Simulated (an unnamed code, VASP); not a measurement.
# BiSb (buckled honeycomb sheet of SbBi) in two plane-wave programs, part 2 of 2

Aim: how closely do two programs agree when they are given the same cell, functional and k mesh? Of the first pair: The structure shown is the start of the unnamed-code relaxation below; VASP solves that cell, so the two are compared at the walk's first step.

VASP 6.6.1 and the unnamed code.

So far. Step 4 (Comparison): The forces differ by 2.9 meV/Å r.m.s., which is 0.3 % of the r.m.s. force of 1.062 eV/Å (both taken over all components). Where the cell holds vacuum, a pressure given here is an average over it and none of the material. Step 5 (unnamed code: relaxation, PBE): This is the run of step 2 again, met here at its other cell.

### Step 7. Differences

What differs besides the data sets and the points named for the pairs above, as far as they apply: the data sets hold 30 valence electrons in the unnamed code (on its default PAW (the set named soft_2) files) and 20 in VASP; the cutoff is 420 eV in the unnamed code and 500 eV in VASP; the unnamed code's pressure holds a Pulay correction, VASP's none. Total energies have different zeros and are not compared.

The two programs side by side:

| quantity | unnamed code | VASP | difference |
| --- | --- | --- | --- |
| pressure (GPa) | 0.01 | 0.01 | 0.00 |
| gap on the k mesh (eV) | 0.969 | 0.948 | +0.021 |

Forces (eV/Å; atoms numbered as in POSCAR):

| atom | unnamed code x, y, z | VASP x, y, z |
| --- | --- | --- |
| Sb1 | 0.000, 0.000, 0.010 | 0.000, 0.000, 0.045 |
| Bi2 | 0.000, 0.000, -0.010 | 0.000, 0.000, -0.045 |

The forces differ by 20 meV/Å r.m.s., where the r.m.s. force is 0.006 eV/Å in the unnamed code and 0.026 eV/Å in VASP: the atoms lie near their places of rest in the unnamed code, so a percentage would say little (all taken over all components). A gap on the mesh is an upper bound, since the band edges may lie between its points; neither run holds spin-orbit coupling, which can move the band edges of a compound of Bi. Where the cell holds vacuum, a pressure given here is an average over it and none of the material.

### Step 8. The unnamed code: relaxation, PBE

This run makes the geometry at which the two programs are then compared.

The structure compared here is the end of the unnamed-code relaxation.

input.yaml

```yaml
crystal:
  lattice:
    - [4.2610307175, 2.835e-07, 0.0]
    - [-2.1305156043, 3.690160706, 0.0]
    - [0.0, 0.0, 14.4]
  atoms:
    - { symbol: Sb, position: [0.3333333333, 0.6666666667, 0.5578574311] }
    - { symbol: Bi, position: [0.6666666667, 0.3333333333, 0.4421425689] }
kpoints:
  mp_grid: { grid: [7, 7, 1] }
scf:
  occupations: { method: fermi_dirac, width: 0.05 }
  max_iter: 100
hamiltonian:
  xc: pbe
relax:
  adjacent_minimum: "off"
  f_tol: 0.01
  max_steps: 60
  cell: { fix: [c, alpha, beta] }
```

The run is started by

```sh
> dft run input.yaml --threads 4 --pin off --max-ram 10240MiB --backend cpu --events-out ev --progress --plain --runs-dir out
```

Numbers of over 12 decimals in the logs are rounded to 6 here.

The log of the run:

```text
[...]
Crystal: 2 atoms, lattice volume = 226.424 Å³
Basis set: ecut = 420 eV, 4423 PW (Γ), exchange–correlation on 60×60×200 points (8 copies of the dense FFT grid, shifted against one another)
Bands: 19, of which v1, the nominal top of the filled ones, is band 15 counted from 1 (14 counted from 0)
Symmetry: 6 space group operations
[...]
k-points: 8 of 49 (time reversal used)
[...]
-0.000000      -0.011130      -0.000000
        0.000000      -0.000000      -0.004038
  P = ⅓ Tr σ = -0.0088 GPa (-0.088 kbar)
--- Relaxed structure (4 steps of the walk, 4 accepted, 1 SCFs on fresh bases) ---
[...]
cell:  # Å, volume = 224.7501 Å³
    - [4.245251, 2.82468405982443e-7, 0]
    - [-2.122626, 3.676495, 0]
    - [0, 0, 14.4]
  atoms:
    - { symbol: Sb, position: [0.333333, 0.666667, 0.558188] }
    - { symbol: Bi, position: [0.666667, 0.333333, 0.441812] }
[key lines of the parts left out:]
SCF converged after 6 iterations
Free energy (F): -18880.826825 eV
Fermi energy:    0.051379 eV
```

The job ended after 3 s (4 threads of Intel Xeon Platinum 8488C (Sapphire Rapids), shared host; peak memory 0.54 GiB).

### Step 9. VASP: single point, PBE, cell relaxed in part, pair 3

The same cell, functional, mesh and smearing now go to VASP, with its own data sets.

INCAR

```
SYSTEM = BiSb
PREC = Accurate
ENCUT = 500
EDIFF = 1E-06
NELM = 120
ISMEAR = -1
SIGMA = 0.05
LREAL = .FALSE.
ALGO = Normal
GGA = PE
NBANDS = 16
LORBIT = 11
LWAVE = .FALSE.
LCHARG = .FALSE.
ISIF = 2
LASPH = .TRUE.
GGA_COMPAT = .FALSE.
EFERMI = MIDGAP
```

POSCAR

```
BiSb
1.0
    4.2452508542      0.0000002825      0.0000000000
   -2.1226256717      3.6764949440      0.0000000000
    0.0000000000      0.0000000000     14.4000000000
Sb Bi
1 1
Direct
    0.3333333333      0.6666666667      0.5581881114
    0.6666666667      0.3333333333      0.4418118886
```

KPOINTS

```
Automatic mesh
0
Gamma
7 7 1
0 0 0
```

PAW data sets: Sb and Bi_d (PBE family, release 64).

The run is started by

```sh
> mpirun -np 1 vasp_std
```

The log of the run:

```text
[... set-up lines as in an earlier step ...]
 entering main loop
       N       E                     dE             d eps       ncg     rms          rms(c)
DAV:   1     0.115357717572E+03    0.11536E+03   -0.86982E+03   320   0.915E+02
DAV:   2     0.714778342435E+00   -0.11464E+03   -0.11302E+03   296   0.225E+02
DAV:   3    -0.763496948936E+01   -0.83497E+01   -0.83359E+01   320   0.720E+01
DAV:   4    -0.787751141276E+01   -0.24254E+00   -0.24251E+00   360   0.132E+01
[...]
DAV:  17    -0.780606658947E+01   -0.77549E-05   -0.81300E-07   240   0.281E-03    0.441E-04
DAV:  18    -0.780606783700E+01   -0.12475E-05   -0.18839E-07   256   0.171E-03    0.244E-04
DAV:  19    -0.780606813589E+01   -0.29889E-06   -0.20564E-08   232   0.787E-04
   1 F= -.78060681E+01 E0= -.78060658E+01  d E =-.462871E-05
```

Hardware: 1 MPI rank of Intel Xeon Platinum 8488C (Sapphire Rapids), shared host.

OUTCAR, selected parts (step 9):

```text
  Total       -0.0281772     -0.0281772      0.0353865     -0.0000000     -0.0000000      0.0000000
  in kB       -0.2008667     -0.2008667      0.2522600     -0.0000000     -0.0000000      0.0000000
  external PRESSURE =      -0.0498245 kB  Pullay stress =       0.0000000 kB

 POSITION                                       TOTAL-FORCE (eV/Angst)
 -----------------------------------------------------------------------------------
     -0.00000      2.45100      8.03791        -0.000000      0.000000      0.031989
      2.12263      1.22550      6.36209         0.000000     -0.000000     -0.031989
 -----------------------------------------------------------------------------------
    total drift:                                0.000000     -0.000000     -0.000106

  FREE ENERGIE OF THE ION-ELECTRON SYSTEM (eV)
  ---------------------------------------------------
  free  energy   TOTEN  =        -7.8060681359 eV

  energy  without entropy=       -7.8060635072  energy(sigma->0) =       -7.80606582

[... 3 further parts left out ...]
[key lines of the parts left out:]
E-fermi :  -0.8797
```

### Step 10. Side by side

What differs besides the data sets and the points named for the pairs above, as far as they apply: the data sets hold 30 valence electrons in the unnamed code (on its default PAW (the set named soft_2) files) and 20 in VASP. Total energies have different zeros and are not compared.

Both answers:

| quantity | unnamed code | VASP | difference |
| --- | --- | --- | --- |
| pressure (GPa) | -0.01 | 0.00 | 0.00 |
| gap on the k mesh (eV) | 0.981 | 0.960 | +0.021 |

The largest component of a force difference here is 34 meV/Å. A gap on the mesh is an upper bound, since the band edges may lie between its points; neither run holds spin-orbit coupling, which can move the band edges of a compound of Bi. Where the cell holds vacuum, a pressure given here is an average over it and none of the material.

### Step 11. Results

```yaml
r_m_s_force_difference_single_point_pbe_start_cell_pair_1: 0.27 % of the r.m.s. force
r_m_s_force_difference_single_point_pbe_cell_relaxed_in_part_pair_2: 20 meV/Å
r_m_s_force_difference_single_point_pbe_cell_relaxed_in_part_pair_3: 19 meV/Å
```

**Reading.** The r.m.s. force difference is 20 meV/Å (single point, PBE, cell relaxed in part, pair 2), beyond the 12 meV/Å picked in this series as the mark of a large difference. The data sets hold unlike numbers of valence electrons (30 in the unnamed code and 20 in VASP), so part of the differences may come from the potentials. What causes the difference of the single point, PBE, cell relaxed in part, pair 2 pair stays open here. What causes the difference of the single point, PBE, cell relaxed in part, pair 3 pair stays open here. 1 further pair of this series is not shown here. Such differences can come from data sets, numerical settings and the points named under the comparisons, not from the functional's error against experiment.

[Lines on the potential files, build, host, timing and source positions are cut from VASP's logs without a mark.]

[Logs are printed without paths, hosts, clocks, repeated set-up lines and the standing remarks that a program may print on its own settings, such as how far it seeks lower states.]

[Hosts, paths, dates, database ids (printed as entryN), source tags and the programs' standing remarks are cut or masked in the printed files.]

[VASP runs that did not converge can be left out without a line of their own.]
